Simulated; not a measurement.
MgSe built on the zincblende prototype, relaxed with r2SCAN, was run in a PAW code under altered settings. All numbers are computed, without spin polarisation but where a row says otherwise.

```
Mg Se
1.0
     0.00000    2.97354    2.97354
     2.97354    0.00000    2.97354
     2.97354    2.97354    0.00000
Mg Se
1 1
Cartesian
  0.0000 0.0000 0.0000
  1.4868 1.4868 1.4868
```

The base run's other keys:
```yaml
kpoints:
  mp_grid: { grid: [4, 4, 4] }
hamiltonian:
  xc: hse06
scf:
  occupations: { method: fixed }
  n_extra_bands: 4
```

It takes 11 iterations with 965 plane waves at 420 eV and 8 k points, and leaves a mean stress of +0.26 GPa. The gap over this mesh is 3.628 eV. It ran on 4 threads of Arm Neoverse N1, with other jobs on the host.

Outcomes, with energy and stress as changes against the base:
```csv
setting,outcome,ΔF (meV/atom),Δ mean stress (GPa),gap on the mesh (eV),iterations,wall time
"PBE hybrid, exx coeff 0.3, omega 0.1 1/Å",converged,–,-0.3,4.207,13,8.9 s
"PBE hybrid, exx coeff 1.0, omega 0.1 1/Å",converged,–,-2.7,8.216,18,12 s
"PBE hybrid, exx coeff 0.5, unscreened",converged,–,-1.0,6.036,16,11 s
scf.exx.singularity: regularized,converged,0.0,0.0,3.629,11,8.9 s
"PBE hybrid, exx coeff -0.2, omega 0.5 1/Å",refused,–,–,–,–,0.04 s
scf.occupations: tetrahedron,refused,–,–,–,–,0.04 s
```
A dash marks a value that wasn't obtained or can't be compared. Stress is positive in compression. The base took 8.7 s.

- PBE hybrid, exx coeff 0.3, omega 0.1 1/Å. That is 30 % exact exchange, screened with ω = 0.1 1/Å, against HSE06's 25 % screened at 0.208 1/Å. The mean stress moves by -0.3 GPa and the gap on the mesh by +0.578 eV (to 4.207). Totals of different functionals aren't comparable. The program warns that on this mesh the truncation of the exchange isn't bounded, so part of the change can be an error of the mesh.
- PBE hybrid, exx coeff 1.0, omega 0.1 1/Å. That is 100 % exact exchange, screened with ω = 0.1 1/Å, against HSE06's 25 % screened at 0.208 1/Å. The mean stress moves by -2.7 GPa and the gap on the mesh by +4.588 eV (to 8.216). Totals of different functionals aren't comparable. The program warns that on this mesh the truncation of the exchange isn't bounded, so part of the change can be an error of the mesh.
- PBE hybrid, exx coeff 0.5, unscreened. That is 50 % exact exchange, at all ranges, against HSE06's 25 % screened at 0.208 1/Å. The mean stress moves by -1.0 GPa and the gap on the mesh by +2.408 eV (to 6.036). Totals of different functionals aren't comparable.
- PBE hybrid, exx coeff -0.2, omega 0.5 1/Å. The input is refused before any iteration. Error: invalid value for `hamiltonian.xc.exx.coeff`: must be finite and in (0, 1]; got -0.2
- scf.occupations: tetrahedron. The input is refused before any iteration. Error: 2 input errors — fix all and re-run

Within 1 meV an atom, 0.1 GPa and 0.005 eV of the base stay: scf.exx.singularity: regularized.

Spin-orbit coupling is left out.

The program warns that its thresholds are loose for a hybrid's stress.

The meshes of the hybrids are coarse, so their gaps aren't converged to the digits shown.
